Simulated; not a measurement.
This guess for Ge2Cl is about to be relaxed.

```cif
data_structure
_symmetry_space_group_name_H-M 'P6_3/mmc'
_symmetry_Int_Tables_number 194
_cell_length_a 4.0000
_cell_length_b 4.0000
_cell_length_c 22.4000
_cell_angle_alpha 90.000
_cell_angle_beta 90.000
_cell_angle_gamma 120.000
_cell_volume 310.38
loop_
_atom_site_label
_atom_site_type_symbol
_atom_site_symmetry_multiplicity
_atom_site_Wyckoff_symbol
_atom_site_fract_x
_atom_site_fract_y
_atom_site_fract_z
_atom_site_occupancy
Ge1 Ge 4 f 0.66667 0.33333 0.65900 1
Ge2 Ge 4 e 0.00000 0.00000 0.69500 1
Cl1 Cl 4 f 0.66667 0.33333 0.56200 1
```

Computed with DFT PBE, scalar-relativistic, plane waves, PAW. Cutoff 420 eV, Gaussian smearing, Γ-centred meshes. Cell and atoms relax first on a coarse mesh, the cell is then made exact in the group found at 0.06 to 0.08 Å, and last on a converged mesh; the steps can't lower the symmetry of their start. No spin polarisation.

A guess keeps its type if space group and coordination stay and the shape of the cell changes little (axis ratios within about 15 %, angles within 6°); the volume may change.

Task: Does this structure survive the relaxation?

Result: It keeps its type. The symmetry stays P6_3/mmc (No. 194). The volume per atom grows by 12.1 %, from 25.9 to 29.0 Å³. The shortest distance goes from 2.17 Å (Ge–Cl) to 2.18 Å (Ge–Cl). The ratio c/a of the conventional cell changes by a factor of 1.02. Counting neighbours within 15 % of an atom's shortest distance, the start has Cl 1, Ge 4 and the end Cl 1, Ge 4.

The last run used a 12×12×2 mesh (in the run's order of axes) for its 12-atom cell and Gaussian smearing of 0.10 eV. Weakly bound directions are ill-defined at this level, which has no dispersion term. A structure relaxed within its symmetry needn't be a true minimum.

Cost: of two of the runs behind this (PBE cell relaxation; inputs of 12 atoms), the shorter took 1.7 min of wall time and the longer 14 min, on one thread of Intel Xeon at 2.5 GHz (Skylake/Cascade Lake). Launch command: `dft run input.yaml --threads 1 --pin off --max-ram 2560MiB --backend cpu --events-out ev --progress --plain --runs-dir out`. The hosts were shared, and the program was a development build.
